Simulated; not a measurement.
# Al$_{6}$CoNi$_{5}$ (P4/mmm) at 2 levels of theory

One geometry, relaxed with PBE; plane waves with PAW potentials, scalar-relativistic. Collinear spin, ending at -0.3 μB a primitive cell. Gaps are the least over mesh and band path; pressure is positive in compression.

```cif
data_structure
_symmetry_space_group_name_H-M 'P4/mmm'
_symmetry_Int_Tables_number 123
_cell_length_a 2.8850
_cell_length_b 2.8850
_cell_length_c 17.3530
_cell_angle_alpha 90.000
_cell_angle_beta 90.000
_cell_angle_gamma 90.000
_cell_volume 144.43
loop_
_atom_site_label
_atom_site_type_symbol
_atom_site_symmetry_multiplicity
_atom_site_Wyckoff_symbol
_atom_site_fract_x
_atom_site_fract_y
_atom_site_fract_z
_atom_site_occupancy
Al1 Al 2 g 0.00000 0.00000 0.58136 1
Al2 Al 2 g 0.00000 0.00000 0.74918 1
Al3 Al 2 g 0.00000 0.00000 0.91624 1
Co1 Co 1 d 0.50000 0.50000 0.50000 1
Ni1 Ni 2 h 0.50000 0.50000 0.66532 1
Ni2 Ni 2 h 0.50000 0.50000 0.83254 1
Ni3 Ni 1 c 0.50000 0.50000 0.00000 1
```

```csv
level,cutoff (eV),k mesh,gap (eV),pressure (GPa),largest moment (μB)
PBE,420,14×14×4,0,0.0,0.34
```

Question: What comes out on the same cell with r2SCAN?

Answer:
```tsv
level	cutoff (eV)	k mesh	gap (eV)	pressure (GPa)	largest moment (μB)
r2SCAN	500	14×14×4	0	-4.8	0.78
```

The state reached may not be the lowest one.

It was reached by relaxing an invented guess, and it needn't be the stable form of this composition.

Timing: 3 of the runs behind this (inputs of 12 atoms) took 1.8 to 5 min of wall time each, on 4 threads of Intel Xeon Platinum 8375C (Ice Lake). For example: PBE cell relaxation, 4.4 min; r2SCAN single point, 5 min. This isn't a like-for-like benchmark. The hosts were shared, so the times are rough. The program was a development build.
